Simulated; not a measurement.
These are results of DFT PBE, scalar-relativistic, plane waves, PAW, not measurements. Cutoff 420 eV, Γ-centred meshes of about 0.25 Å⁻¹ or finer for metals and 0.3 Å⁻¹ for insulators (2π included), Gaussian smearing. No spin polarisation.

These are static total energies at zero pressure.

Compare these two cells of HfTe3W3, each relaxed at this level.

A. Space group P6_3/m (No. 176), hexagonal, a = 8.569 Å, c = 4.693 Å. Around Hf lie 6 Te at 3.08 Å, 3 W at 3.44 Å and 3 Te at 3.44 Å; Te is surrounded by 4 W at 2.77–2.97 Å, 2 Hf at 3.08 Å, 1 Hf at 3.44 Å and 4 Te at 3.45–3.55 Å; W has 6 W at 2.71–2.82 Å, 4 Te at 2.77–2.97 Å and 1 Hf at 3.44 Å.

B. Space group P3m1 (No. 156), trigonal, a = 5.505 Å, c = 8.994 Å. Hf is surrounded by 6 W at 3.01 Å and 3 Te at 3.36 Å; around Te on its first site lie 3 W at 2.82 Å and 3 Hf at 3.36 Å; around Te on its second site lie 3 W at 2.75 Å and 3 Te at 3.18 Å; around Te on its third site lie 3 W at 2.75 Å and 3 Te at 3.18 Å; W is surrounded by 2 W at 2.66 Å, 3 Te at 2.75–2.82 Å, 2 W at 2.85 Å and 2 Hf at 3.01 Å.

**Question.** Which would you expect to be lower, and how large is the difference?

**Answer.** A is lower, by 188 meV/atom. A has space group P6_3/m (No. 176), 21.3 Å³/atom and no gap on its mesh; B has space group P3m1 (No. 156), 33.7 Å³/atom and no gap. Counting Te atoms around Hf and W (those within 1.25 times the shortest such distance or 1.15 times the sum of covalent radii; a plus sign parts nearer from farther groups), A has Hf 6+3, W 4 and B has Hf 3, W 3. Even the lower one lies +0.21 eV/atom against the reference forms of the elements (uncorrected), so neither is stable at this level. Both come from trial cells of a structure search.

Weakly bound directions are ill-defined at this level, which has no dispersion term (P3m1), and this can change margins and order among such cells. Spin–orbit coupling, which can matter for Hf, Te and W, is left out. Cells relaxed within their symmetry can be saddle points.

Run times: of two of the runs behind this (PBE cell relaxation; inputs of 7 to 14 atoms), the shorter took 6.6 min of wall time and the longer 13 min, on one thread of Intel Xeon at 2.5 GHz (Skylake/Cascade Lake). Launch command: `dft run input.yaml --threads 1 --pin off --max-ram 2560MiB --backend cpu --events-out ev --progress --plain --runs-dir out`. The hosts were shared with other jobs. The program was a development build.
